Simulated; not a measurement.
# Pressure against volume in Cd3SnS4

It was reached by relaxing an invented guess, and it needn't be the stable form of this composition.

Computed with DFT PBE, scalar-relativistic, plane waves, PAW. Plane waves to 420 eV, a 6×6×6 mesh through Γ for the 8-atom cell and 0.02 eV Gaussian smearing; no spin polarisation.

```yaml
crystal:
  lattice:
    - [-3.04376, 3.04376, 6.04917]
    - [3.04376, -3.04376, 6.04917]
    - [3.04376, 3.04376, -6.04917]
  atoms:
    - { symbol: Cd, position: [0.25000, 0.75000, 0.50000] }
    - { symbol: Cd, position: [0.50000, 0.50000, 0.00000] }
    - { symbol: Cd, position: [0.75000, 0.25000, 0.50000] }
    - { symbol: Sn, position: [0.00000, 0.00000, 0.00000] }
    - { symbol: S, position: [0.13389, 0.13389, 0.53229] }
    - { symbol: S, position: [0.60160, 0.60160, 0.46771] }
    - { symbol: S, position: [0.39840, 0.86611, 0.00000] }
    - { symbol: S, position: [0.86611, 0.39840, 0.00000] }
```

The cell was set to several volumes, with shape and atoms relaxed at each where symmetry leaves them free. Pressure is positive in compression, and energies count from the lowest row.

```
row  V (Å³/atom)  P (GPa)  ΔE (meV/atom)  gap on mesh (eV)
  1       24.659     8.11           75.7              1.17
  2       25.499     5.55           40.0              1.28
  3       26.340        ?              ?                 ?
  4       27.180     1.55            3.9              1.34
  5       28.021    -0.01            0.0              1.33
  6       28.862    -1.33            3.6              1.32
  7       29.702    -2.46           13.6              1.30
  8       30.823    -3.68           35.3              1.26
```

Task: Find B = −V·ΔP/ΔV from rows 4 and 6 and from rows 1 and 2, and from the two its slope B′ and its value B0 at zero pressure.

Result: Rows 4 and 6 give −(27.180 + 28.862)/2 × (-1.33 − (1.55))/(28.862 − 27.180) = 48.0 GPa at a mean pressure of 0.11 GPa. Rows 1 and 2 give −(24.659 + 25.499)/2 × (5.55 − (8.11))/(25.499 − 24.659) = 76.4 GPa at a mean pressure of 6.83 GPa. So B′ = (76.4 − 48.0)/(6.83 − (0.11)) = 4.23 and B0 = 48.0 − 4.23 × (0.11) = 47.5 GPa. A third-order Birch–Murnaghan fit to all the energies gives B0 = 47.8 GPa and B′ = 4.5.

Task: Estimate the pressure and energy of row 3.

Result: From row 5, V0 = 28.021 × (1 + (-0.01)/47.5) = 28.015 Å³/atom. Murnaghan's form P = (B0/B′)·[(V0/V)^B′ − 1] gives (47.5/4.23) × [(28.015/26.340)^4.23 − 1] = 3.35 GPa; the computed pressure is 3.38 GPa, so the estimate is off by -0.03 GPa. The work of compression from row 4, with the mean of the two pressures, gives ΔE = 3.9 + (3.35 + 1.55)/2 × (27.180 − 26.340)/160.2 × 1000 = 16.7 meV/atom (1 eV/Å³ = 160.2 GPa); the computed value is 16.7 meV/atom.

Task: Fit the gap against pressure through the other rows and estimate it at the computed pressure of row 3.

Result: Over the 7 rows the mean pressure is 1.1043 GPa and the mean gap is 1.286 eV. The sums of products of deviations are S_xx = 111.8 and S_xy = -0.8726, so the slope is -0.8726/111.8 = -0.007805 (r = -0.58, rms misfit 0.04 eV). At 3.38 GPa the line gives 1.286 + (-0.007805) × (3.38 − 1.1043) = 1.27 eV. The computed value is 1.33 eV, so the line is off by -0.06 eV, no more than the largest miss among the fitted rows (0.06 eV). The rows follow a line poorly: the gap bends, or the lowest transition changes along the series.

Kohn–Sham gaps at this level usually fall short of measured ones. All volumes keep the k mesh of the relaxed cell. A later test with randomly moved atoms came back to the same energy, though modes that don't fit the test's cell weren't probed.

Wall-clock times with 8 atoms in the input, where recorded: PBE fixed-volume relaxation (7 runs), 1.7 to 3.2 min each; PBE cell relaxation (2 runs), 66 s to 4.5 min each. They ran on one thread of Intel Xeon at 2.5 GHz (Skylake/Cascade Lake). Launch command: `dft run input.yaml --threads 1 --pin off --max-ram 2560MiB --backend cpu --events-out ev --progress --plain --runs-dir out`. The times give a sense of scale, and aren't a controlled comparison. The hosts were shared, and the program was a development build.
